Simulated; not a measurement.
A crystal relaxed with r2SCAN in a plane-wave code has space group P-4m2 (No. 115) and a = 3.705 Å, c = 10.324 Å.

```csv
atom,site,x,y,z
Xx,1a,0.0000,0.0000,0.0000
Ga,2g,0.0000,0.5000,0.9067
P,2f,0.5000,0.5000,0.7713
Ga,2g,0.5000,0.0000,0.6362
P,1d,0.0000,0.0000,0.5000
```

r2SCAN gives a direct gap of 0.91 eV at Γ. With HSE06 the gap is 1.36 eV and direct, at Γ. Meshes: r2SCAN 8×8×4, HSE06 4×4×2. r2SCAN's ε∞ is 9.2 along x and y, 9.7 along z.

Task: Which element is Xx?
A. N
B. Bi
C. Sb
D. As

Result: A. Xx is N: Ga4P3N as one 8-atom ordering (P-4m2) on the zincblende lattice. N is surrounded by 4 Ga at 2.09 Å; Ga is surrounded by 2 N at 2.09 Å and 2 P at 2.32 Å; P is surrounded by 4 Ga at 2.32 Å; Ga is surrounded by 4 P at 2.32–2.33 Å; P is surrounded by 4 Ga at 2.33 Å.

Simulation only: spin-unpolarised, and no claim that this is the phase found in nature.

The meshes of the hybrids are coarse, so their gaps aren't converged to the digits shown.

Time and hardware: 7 timed runs behind this (inputs of 8 atoms) needed 17 s to 3.9 min of wall time each (median 35 s), on 4 threads of Arm Neoverse V1. The hosts were shared with other jobs. The program was a development build.
